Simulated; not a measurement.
## Electron scattering at the Σ9 (221) boundary in fcc Rh with Re (substitutional)

How much does the Σ9 (221) boundary in fcc Rh with Re (substitutional) reflect electrons?

Method: plane-wave DFT, PBE, PAW files; relaxation of a bicrystal slab with its lowest layers held; PAW set soft_1, in the first sound run; inputs show where later runs differ.

### 1. Set-up

The cell holds 30 atoms: 29 Rh and 1 Re. Cell: a = 2.689 Å, b = 8.068 Å, c = 30.016 Å, α = 90.0°, β = 90.0°, γ = 90.0°. It derives from Rh. built on the (2 2 1) plane; 2 overlapping atoms removed and the grains opened by 0 Å. Vacuum lies along c.

### 2. Relaxing the bicrystal

The boundary is built by mirroring the lower grain in the boundary plane and removing any atoms that overlap; then the Re is put in at the boundary. A thin bicrystal slab is relaxed first, with the lowest layers held and the upper grain free to shift and open.

input.yaml

```yaml
crystal:
  lattice:
    - [2.6891977995, 0.0, 0.0]
    - [0.0, 8.0675933986, 0.0]
    - [0.0, 0.0, 30.0155]
  atoms:
    - { symbol: Rh, position: [0.4999999998, 0.3888888889, 0.1665806] }
    - { symbol: Rh, position: [0.9999999998, 0.6666666666, 0.1876980227] }
    - { symbol: Rh, position: [0.4999999998, 0.9444444444, 0.2088154454] }
    - { symbol: Rh, position: [0.9999999998, 0.2222222222, 0.229932868] }
    - { symbol: Rh, position: [0.4999999998, 0.5, 0.2510502907] }
    - { symbol: Rh, position: [0.9999999999, 0.7777777778, 0.2721677133] }
    - { symbol: Rh, position: [0.4999999999, 0.0555555555, 0.293285136] }
    - { symbol: Rh, position: [0.9999999999, 0.3333333333, 0.3144025587] }
    - { symbol: Rh, position: [0.4999999999, 0.6111111111, 0.3355199813] }
    - { symbol: Rh, position: [0.9999999999, 0.8888888889, 0.356637404] }
    - { symbol: Rh, position: [0.4999999999, 0.1666666667, 0.3777548267] }
    - { symbol: Rh, position: [1.0, 0.4444444444, 0.3988722493] }
    - { symbol: Rh, position: [0.5, 0.7222222222, 0.419989672] }
    - { symbol: Re, position: [0.0, 0.0, 0.4411070947] }
    - { symbol: Rh, position: [1.0, 0.4444444444, 0.48334194] }
    - { symbol: Rh, position: [0.4999999999, 0.1666666667, 0.5044593627] }
    - { symbol: Rh, position: [0.9999999999, 0.8888888889, 0.5255767853] }
    - { symbol: Rh, position: [0.4999999999, 0.6111111111, 0.546694208] }
    - { symbol: Rh, position: [0.9999999999, 0.3333333333, 0.5678116307] }
    - { symbol: Rh, position: [0.4999999999, 0.0555555555, 0.5889290533] }
    - { symbol: Rh, position: [0.9999999999, 0.7777777778, 0.610046476] }
    - { symbol: Rh, position: [0.4999999998, 0.5, 0.6311638987] }
    - { symbol: Rh, position: [0.9999999998, 0.2222222222, 0.6522813213] }
    - { symbol: Rh, position: [0.4999999998, 0.9444444444, 0.673398744] }
    - { symbol: Rh, position: [0.9999999998, 0.6666666666, 0.6945161666] }
    - { symbol: Rh, position: [0.4999999998, 0.3888888889, 0.7156335893] }
    - { symbol: Rh, position: [0.9999999997, 0.1111111111, 0.736751012] }
    - { symbol: Rh, position: [0.4999999997, 0.8333333333, 0.7578684346] }
    - { symbol: Rh, position: [0.9999999997, 0.5555555555, 0.7789858573] }
    - { symbol: Rh, position: [0.4999999997, 0.2777777777, 0.80010328] }
kpoints:
  mp_grid: { grid: [9, 3, 1] }
hamiltonian:
  xc: pbe
  pseudopotentials: { kind: paw, paw: { folder: soft_1 } }
scf:
  occupations: { method: fermi_dirac, width: 0.1 }
relax:
  f_tol: 0.03
  max_steps: 80
  constraints: [{ sites: [0, 1, 2, 3, 4] }]
```

Command:

```
$ dft run input.yaml --threads 4 --pin off --max-ram 15360MiB --backend cpu --events-out ev --progress --plain --runs-dir out
```

Numbers of over 12 decimals in the logs are rounded to 6 here.

The program printed:

```text
Engine: dft, aarch64-unknown-linux-gnu
Pseudopotentials: kind: paw
Pseudopotential: Rh, paw, valence charge 17, recommended cutoff 420 eV (normal), soft_1/Rh.paw
Pseudopotential: Re, paw, valence charge 15, recommended cutoff 420 eV (normal), soft_1/Re.paw
Functional definition: PBE
  parameter kappa = 0.804
  parameter beta = 0.066725
  exchange = pbe_x(kappa = kappa, mu = beta*pi^2/3)
  correlation = pbe_c(beta = beta)
Crystal: 30 atoms, lattice volume = 651.197 Å³
Basis set: ecut = 420 eV, 12787 PW (Γ), exchange–correlation on 36×108×432 points (8 copies of the dense FFT grid, shifted against one another)
Bands: 305, of which v1, the nominal top of the filled ones, is band 254 counted from 1 (253 counted from 0)
Symmetry: 2 space group operations
Space group: Pm (ITA 6), of the structure as read, at distance tolerance 8.7e-5 Å
k-points: 10 of 27 (time reversal used)
Non-local potential: Rh, projectors of the file, l = 0: 3, l = 1: 2, l = 2: 2, l = 3: 1
Non-local potential: Re, projectors of the file, l = 0: 3, l = 1: 2, l = 2: 2, l = 3: 1
PAW form: soft (Blöchl's): semilocal exchange-correlation on the pseudo side does not see the compensation charge
PAW one-centre angular grid: Rh, 590 points (default); XC on 64 Gauss nodes
PAW one-centre angular grid: Re, 590 points (default); XC on 64 Gauss nodes
Initial density: superposition of atomic densities (neutral atoms: chi_scale 0, normalization atom)
Initial wavefunctions: pseudopotential atomic-orbital guess
Functional: x = pbe(κ = 0.804, μ = 0.219515), c = pbe(β = 0.066725)
SCF iter   1: F=—  HF=-196560.663011 eV  |F-HF|=—  |Δ(HF+E_count)|=         —  Δρ=8.61e-2  dr2=9.28e1  ethr=3.10e-3  ⟨swp⟩=6.0  Hψ=10315  notcnv=0  defer=61
preconditioner: auto → LDOS  [metal: Δε(μ)=0.009 eV  Ē_g=5.681 eV  σ=0.100 eV  W_gap=0.02  n_scr=192 (ndim 8)  ℏωp=23.8 eV  f_vac=0.309  D(μ)=41.36/eV (n_scr^D=466)  β→1.0]
SCF iter   2: F=—  HF=-196567.039200 eV  |F-HF|=—  |Δ(HF+E_count)|=    6.38e0  Δρ=1.04e-1  dr2=7.10e1  ethr=3.10e-3  ⟨swp⟩=3.0  Hψ=8169  notcnv=0  defer=108
SCF iter   3: F=—  HF=-196547.209748 eV  |F-HF|=—  |Δ(HF+E_count)|=    1.98e1  Δρ=1.62e-2  dr2=1.61e0  ethr=3.10e-3  ⟨swp⟩=2.1  Hψ=6392  notcnv=0  defer=143
SCF iter   4: F=—  HF=-196546.838094 eV  |F-HF|=—  |Δ(HF+E_count)|=   3.72e-1  Δρ=4.04e-3  dr2=2.23e-1  ethr=3.17e-4  ⟨swp⟩=3.3  Hψ=7642  notcnv=0  defer=132
SCF iter   5: F=—  HF=-196546.798048 eV  |F-HF|=—  |Δ(HF+E_count)|=   4.00e-2  Δρ=1.40e-3  dr2=3.50e-2  ethr=4.38e-5  ⟨swp⟩=2.0  Hψ=4466  notcnv=0  defer=132
SCF iter   6: F=—  HF=-196546.796821 eV  |F-HF|=—  |Δ(HF+E_count)|=   1.23e-3  Δρ=4.43e-4  dr2=5.21e-3  ethr=6.88e-6  ⟨swp⟩=2.0  Hψ=4285  notcnv=0  defer=132
SCF iter   7: F=—  HF=-196546.796590 eV  |F-HF|=—  |Δ(HF+E_count)|=   2.32e-4  Δρ=2.32e-4  dr2=7.36e-4  ethr=1.03e-6  ⟨swp⟩=2.1  Hψ=4451  notcnv=0  defer=132
SCF iter   8: F=—  HF=-196546.796505 eV  |F-HF|=—  |Δ(HF+E_count)|=   8.45e-5  Δρ=7.26e-5  dr2=7.81e-5  ethr=1.45e-7  ⟨swp⟩=2.0  Hψ=4434  notcnv=0  defer=132
SCF iter   9: F=-196546.796513 eV  HF=-196546.796519 eV  |F-HF|=5.95e-6  |Δ(HF+E_count)|=   1.41e-5  Δρ=2.75e-5  dr2=9.79e-6  ethr=4.43e-9  ⟨swp⟩=4.0  Hψ=9619  notcnv=0
SCF 1 converged in 9 iterations: F = -196546.796513 eV  dr2 = 9.79e-6
  greatest PAW one-centre occupation: 1.000 electrons in one spin orbital (limit 2), on the Rh atom at site 15 (counted from 0), in its partial waves of l = 0
relax step   1: F+E_penalty+E_count = -196546.79651337 eV  Δ(F+E_penalty+E_count) = +0.000e0 eV  max|allowed force component| = 1.172e0 eV/Å  Δτ_max = 0.0000 Å  (9 SCF iters, dr2 threshold 2.25e-5 eV, accepted)
Initial density: handed on by an earlier stage of this run
Initial wavefunctions: those handed on with the density
iter 1 solved again at ethr=8.00e-4 eV; its pass at ethr=3.10e-3 eV (dr2=4.06e0 eV) is discarded
SCF iter   1: F=—  HF=-196547.421120 eV  |F-HF|=—  |Δ(HF+E_count)|=         —  Δρ=1.14e-2  dr2=4.34e0  ethr=8.00e-4  ⟨swp⟩=1.0  Hψ=10225  notcnv=0  defer=118
eigensolver tolerance schedule calibrated: the retry pair's looser diagonalisation under-reported the residual by θ = 0.06 (0.11/decade); ethr = c·dr2/N_el runs at the constant in force after the calibration composes with the one it found (an armed cap, an earlier calibration), c = 8.8e-2
preconditioner: auto → LDOS  [metal: Δε(μ)=0.018 eV  Ē_g=5.485 eV  σ=0.100 eV  W_gap=0.04  n_scr=192 (ndim 8)  ℏωp=23.8 eV  f_vac=0.312  D(μ)=46.00/eV (n_scr^D=532)  β→1.0]
SCF iter   2: F=—  HF=-196547.357749 eV  |F-HF|=—  |Δ(HF+E_count)|=   6.34e-2  Δρ=4.07e-3  dr2=1.47e-1  ethr=7.55e-4  ⟨swp⟩=2.0  Hψ=3094  notcnv=0  defer=118
SCF iter   3: F=—  HF=-196547.337696 eV  |F-HF|=—  |Δ(HF+E_count)|=   2.01e-2  Δρ=2.21e-3  dr2=4.89e-2  ethr=2.57e-5  ⟨swp⟩=3.0  Hψ=6488  notcnv=0  defer=118
SCF iter   4: F=—  HF=-196547.326487 eV  |F-HF|=—  |Δ(HF+E_count)|=   1.12e-2  Δρ=4.68e-4  dr2=3.94e-3  ethr=8.51e-6  ⟨swp⟩=2.3  Hψ=4894  notcnv=0  defer=120
SCF iter   5: F=—  HF=-196547.325849 eV  |F-HF|=—  |Δ(HF+E_count)|=   6.38e-4  Δρ=1.77e-4  dr2=5.57e-4  ethr=6.86e-7  ⟨swp⟩=2.9  Hψ=4991  notcnv=0  defer=120
SCF iter   6: F=-196547.325811 eV  HF=-196547.325866 eV  |F-HF|=5.54e-5  |Δ(HF+E_count)|=   1.68e-5  Δρ=6.80e-5  dr2=6.83e-5  ethr=1.50e-8  ⟨swp⟩=3.1  Hψ=11344  notcnv=0
SCF 2 converged in 6 iterations: F = -196547.325811 eV  dr2 = 6.83e-5
  greatest PAW one-centre occupation: 1.000 electrons in one spin orbital (limit 2), on the Rh atom at site 10 (counted from 0), in its partial waves of l = 0
relax step   2: F+E_penalty+E_count = -196547.32581067 eV  Δ(F+E_penalty+E_count) = -5.293e-1 eV  max|allowed force component| = 7.449e-1 eV/Å  Δτ_max = 0.1963 Å  (6 SCF iters, dr2 threshold 8.59e-5 eV, accepted)
iter 1 solved again at ethr=2.84e-4 eV; its pass at ethr=3.10e-3 eV (dr2=1.44e0 eV) is discarded
SCF iter   1: F=—  HF=-196547.548278 eV  |F-HF|=—  |Δ(HF+E_count)|=         —  Δρ=8.12e-3  dr2=1.50e0  ethr=2.84e-4  ⟨swp⟩=1.1  Hψ=9905  notcnv=0  defer=124
preconditioner: auto → LDOS  [metal: Δε(μ)=0.005 eV  Ē_g=5.502 eV  σ=0.100 eV  W_gap=0.01  n_scr=192 (ndim 8)  ℏωp=23.8 eV  f_vac=0.313  D(μ)=45.79/eV (n_scr^D=532)  β→1.0]
SCF iter   2: F=—  HF=-196547.523857 eV  |F-HF|=—  |Δ(HF+E_count)|=   2.44e-2  Δρ=3.39e-3  dr2=9.69e-2  ethr=2.84e-4  ⟨swp⟩=2.1  Hψ=4510  notcnv=0  defer=124
SCF iter   3: F=—  HF=-196547.511294 eV  |F-HF|=—  |Δ(HF+E_count)|=   1.26e-2  Δρ=2.30e-3  dr2=5.29e-2  ethr=1.91e-5  ⟨swp⟩=2.8  Hψ=6115  notcnv=0  defer=124
SCF iter   4: F=—  HF=-196547.500830 eV  |F-HF|=—  |Δ(HF+E_count)|=   1.05e-2  Δρ=9.16e-4  dr2=7.70e-3  ethr=1.04e-5  ⟨swp⟩=2.1  Hψ=4277  notcnv=0  defer=124
SCF iter   5: F=—  HF=-196547.499536 eV  |F-HF|=—  |Δ(HF+E_count)|=   1.29e-3  Δρ=2.28e-4  dr2=8.09e-4  ethr=1.52e-6  ⟨swp⟩=2.1  Hψ=4636  notcnv=0  defer=125
SCF iter   6: F=—  HF=-196547.499423 eV  |F-HF|=—  |Δ(HF+E_count)|=   1.13e-4  Δρ=6.66e-5  dr2=5.62e-5  ethr=1.59e-7  ⟨swp⟩=2.0  Hψ=4327  notcnv=0  defer=125
SCF iter   7: F=-196547.499420 eV  HF=-196547.499422 eV  |F-HF|=1.97e-6  |Δ(HF+E_count)|=   1.64e-6  Δρ=1.41e-5  dr2=2.55e-6  ethr=6.83e-9  ⟨swp⟩=4.2  Hψ=9445  notcnv=0
SCF 3 converged in 7 iterations: F = -196547.499420 eV  dr2 = 2.55e-6
  greatest PAW one-centre occupation: 1.000 electrons in one spin orbital (limit 2), on the Rh atom at site 24 (counted from 0), in its partial waves of l = 0
relax step   3: F+E_penalty+E_count = -196547.49941975 eV  Δ(F+E_penalty+E_count) = -1.736e-1 eV  max|allowed force component| = 3.936e-1 eV/Å  Δτ_max = 0.1916 Å  (7 SCF iters, dr2 threshold 3.47e-5 eV, accepted)
[...]
relax step   4: F+E_penalty+E_count = -196547.56694949 eV  Δ(F+E_penalty+E_count) = -6.753e-2 eV  max|allowed force component| = 1.556e-1 eV/Å  Δτ_max = 0.1729 Å  (7 SCF iters, dr2 threshold 4.33e-5 eV, accepted)
[...]
relax step   5: F+E_penalty+E_count = -196547.57378288 eV  Δ(F+E_penalty+E_count) = -6.833e-3 eV  max|allowed force component| = 5.910e-2 eV/Å  Δτ_max = 0.0335 Å  (6 SCF iters, dr2 threshold 3.78e-6 eV, accepted)
SCF iter   1: F=—  HF=-196547.574701 eV  |F-HF|=—  |Δ(HF+E_count)|=         —  Δρ=5.66e-4  dr2=2.21e-3  ethr=5.64e-6  ⟨swp⟩=2.2  Hψ=5315  notcnv=0  defer=128
preconditioner: auto → LDOS  [metal: Δε(μ)=0.006 eV  Ē_g=5.524 eV  σ=0.100 eV  W_gap=0.01  n_scr=192 (ndim 8)  ℏωp=23.8 eV  f_vac=0.315  D(μ)=45.35/eV (n_scr^D=530)  β→1.0]
SCF iter   2: F=—  HF=-196547.574617 eV  |F-HF|=—  |Δ(HF+E_count)|=   8.44e-5  Δρ=2.42e-4  dr2=5.20e-4  ethr=4.35e-7  ⟨swp⟩=2.0  Hψ=4996  notcnv=0  defer=128
SCF iter   3: F=—  HF=-196547.574505 eV  |F-HF|=—  |Δ(HF+E_count)|=   1.12e-4  Δρ=9.22e-5  dr2=7.38e-5  ethr=1.02e-7  ⟨swp⟩=3.3  Hψ=5840  notcnv=0  defer=128
SCF iter   4: F=—  HF=-196547.574934 eV  |F-HF|=—  |Δ(HF+E_count)|=   4.29e-4  Δρ=2.35e-5  dr2=6.56e-6  ethr=1.45e-8  ⟨swp⟩=2.7  Hψ=5199  notcnv=0  defer=128
SCF iter   5: F=—  HF=-196547.574933 eV  |F-HF|=—  |Δ(HF+E_count)|=   1.24e-6  Δρ=5.46e-6  dr2=5.98e-7  ethr=1.29e-9  ⟨swp⟩=2.1  Hψ=4701  notcnv=0  defer=128
SCF iter   6: F=-196547.574933 eV  HF=-196547.574933 eV  |F-HF|=6.95e-8  |Δ(HF+E_count)|=   1.23e-8  Δρ=2.49e-6  dr2=8.99e-8  ethr=1.97e-11  ⟨swp⟩=5.0  Hψ=10986  notcnv=0
SCF 6 converged in 6 iterations: F = -196547.574933 eV  dr2 = 8.99e-8
relax step   6: F+E_penalty+E_count = -196547.57493284 eV  Δ(F+E_penalty+E_count) = -1.150e-3 eV  max|allowed force component| = 2.561e-2 eV/Å  Δτ_max = 0.0103 Å  (6 SCF iters, accepted)
SCF converged after 6 iterations
Free energy (F): -196547.574933 eV
Harris-Foulkes:  -196547.574933 eV  (|F-HF|=6.95e-8)
Internal energy: -196546.071366 eV  (E = F + TS)
E sigma→0 (E₀):  -196546.823149 eV
Entropy (-TS):   -1.503567 eV (-50.119 meV/atom)
Fermi energy:    12.483666 eV
--- Per-component energies (eV) ---
  E_band       = -7501.199868
  E_kinetic    = 16083.113085
  E_local      = -669112.669564  (includes V_loc(G=0)·N_el)
  E_nonlocal   = 8741.370118
  E_hartree    = 326467.864302
  E_xc         = -6193.870246
  E_vxc        = -7613.331218  (∫ρ·V_xc dr)
  E_paw        = -113204.302672  (= ΣΔE_a)
  E_vpaw       = -8535.402994  (= ΣTr[D̂ρ^β])
  E_aug_tail   = 0.002369  (compensation charges beyond the density's cutoff)
  E_ewald      = 240672.421243
  E_smearing   = -1.503567  (= −TS)
  E_closure    = 0.000000  (closes the sum)
  Σ components = -196547.574933   (vs F -196547.574933, Δ=0.00e0)
--- Forces (eV/Å), atoms counted from 1 ---
  atom   1  Rh     0.00000000     0.29646222     0.78237067
  atom   2  Rh     0.00000000    -0.18210085     0.00118021
  atom   3  Rh     0.00000000    -0.02609941     0.03888498
  atom   4  Rh     0.00000000    -0.28019317    -0.42502245
  atom   5  Rh     0.00000000     0.19413035    -0.39489587
  atom   6  Rh     0.00000000     0.00350811     0.00221333
  atom   7  Rh     0.00000000     0.00472363     0.00525752
  atom   8  Rh     0.00000000    -0.00491587     0.00295651
  atom   9  Rh     0.00000000     0.00028627     0.00064522
  atom  10  Rh     0.00000000    -0.00208621     0.00064997
  atom  11  Rh     0.00000000     0.00085549    -0.00537064
  atom  12  Rh     0.00000000     0.00715190     0.00559149
  atom  13  Rh     0.00000000    -0.00008202    -0.00895781
  atom  14  Re     0.00000000     0.00149304    -0.02561317
  atom  15  Rh     0.00000000    -0.00547491     0.00783617
  atom  16  Rh     0.00000000     0.00210144    -0.00474027
  atom  17  Rh     0.00000000    -0.00211719     0.00334415
  atom  18  Rh     0.00000000    -0.00672438    -0.00472695
  atom  19  Rh     0.00000000     0.00944611     0.00019611
  atom  20  Rh     0.00000000    -0.00126343     0.00382204
  atom  21  Rh     0.00000000    -0.00841678     0.00493733
  atom  22  Rh     0.00000000    -0.00457818    -0.00075517
  atom  23  Rh     0.00000000     0.00357561     0.00243684
  atom  24  Rh     0.00000000     0.00209943     0.00455238
  atom  25  Rh     0.00000000     0.00027939     0.00125066
  atom  26  Rh     0.00000000     0.00074695     0.00136020
  atom  27  Rh     0.00000000    -0.00179157    -0.00090514
  atom  28  Rh     0.00000000     0.00018208     0.00184247
  atom  29  Rh     0.00000000     0.00053987    -0.00146291
  atom  30  Rh     0.00000000    -0.00172887     0.00109710
  max |Σ_I F_I| component: 2.50e-5 eV/Å
--- Relaxed structure (6 steps of the walk, 6 accepted, 0 SCFs on fresh bases) ---
  F+E_penalty+E_count = -196547.57493284 eV   max|allowed force component| = 2.561e-2 eV/Å
  atoms:
    - { symbol: Rh, position: [0.5, 0.388889, 0.166581] }
    - { symbol: Rh, position: [1.0, 0.6666666666, 0.187698] }
    - { symbol: Rh, position: [0.5, 0.944444, 0.208815] }
    - { symbol: Rh, position: [1.0, 0.222222, 0.229933] }
    - { symbol: Rh, position: [0.5, 0.500000, 0.2510502907] }
    - { symbol: Rh, position: [1.0, 0.782891, 0.271544] }
    - { symbol: Rh, position: [0.5, 0.056432, 0.294372] }
    - { symbol: Rh, position: [1.0, 0.338229, 0.314067] }
    - { symbol: Rh, position: [0.5, 0.615319, 0.334317] }
    - { symbol: Rh, position: [1.0, 0.882450, 0.361850] }
    - { symbol: Rh, position: [0.5, 0.171966, 0.379970] }
    - { symbol: Rh, position: [1.0, 0.457676, 0.397689] }
    - { symbol: Rh, position: [0.5, 0.727689, 0.439469] }
    - { symbol: Re, position: [0.0, 0.00974274, 0.439293] }
    - { symbol: Rh, position: [1.0, 0.456150, 0.480005] }
    - { symbol: Rh, position: [0.5, 0.174215, 0.498046] }
    - { symbol: Rh, position: [1.0, 0.883335, 0.516567] }
    - { symbol: Rh, position: [0.5, 0.613854, 0.542422] }
    - { symbol: Rh, position: [1.0, 0.336189, 0.564900] }
    - { symbol: Rh, position: [0.5, 0.052605, 0.583511] }
    - { symbol: Rh, position: [1.0, 0.778435, 0.606324] }
    - { symbol: Rh, position: [0.5, 0.502543, 0.628399] }
    - { symbol: Rh, position: [1.0, 0.221527, 0.648018] }
    - { symbol: Rh, position: [0.5, 0.947807, 0.670240] }
    - { symbol: Rh, position: [1.0, 0.669642, 0.690776] }
    - { symbol: Rh, position: [0.5, 0.387465, 0.711645] }
    - { symbol: Rh, position: [1.0, 0.108206, 0.735347] }
    - { symbol: Rh, position: [0.5, 0.831143, 0.754282] }
    - { symbol: Rh, position: [1.0, 0.557451, 0.774392] }
    - { symbol: Rh, position: [0.5, 0.285502, 0.794021] }
```

The job ended after 8.3 min (4 threads of Arm Neoverse V1, shared host; peak memory 4.1 GiB).

The steps of the relaxation:

| step | energy less that of the first step (eV) | largest force component (eV/Å) |
| --- | --- | --- |
| 1 | 0.0000 | 1.1723 |
| 2 | -0.5293 | 0.7449 |
| 3 | -0.7029 | 0.3936 |
| 4 | -0.7704 | 0.1556 |
| 5 | -0.7773 | 0.0591 |
| 6 | -0.7784 | 0.0256 |

Forces are held to the 2 operations that the run works with; a distortion that breaks them can't arise in this run.

The atoms that moved most (Å):

| atom | dx | dy | dz | length |
| --- | --- | --- | --- | --- |
| Rh13 | 0.000 | 0.044 | 0.585 | 0.586 |
| Rh17 | 0.000 | -0.045 | -0.270 | 0.274 |
| Rh16 | 0.000 | 0.061 | -0.192 | 0.202 |
| Rh30 | 0.000 | 0.062 | -0.183 | 0.193 |
| Rh10 | 0.000 | -0.052 | 0.156 | 0.165 |
| Rh20 | 0.000 | -0.024 | -0.163 | 0.164 |
| Rh29 | 0.000 | 0.015 | -0.138 | 0.139 |
| Rh15 | 0.000 | 0.094 | -0.100 | 0.138 |

Numbers from this step:

- free energy: -196547.5749 eV
- energy at zero smearing: -196546.8231 eV
- Fermi energy: 12.48 eV

The largest force component on a free atom ends at 0.026 eV/Å, under the tolerance of 0.03, after 6 steps.

(Part 1 of 2 ends here.)

[Logs are printed without paths, hosts, clocks, repeated set-up lines and the standing remarks that a program may print on its own settings, such as how far it seeks lower states.]

[Hosts, paths, dates, database ids (printed as entryN), source tags and the programs' standing remarks are cut or masked in the printed files.]
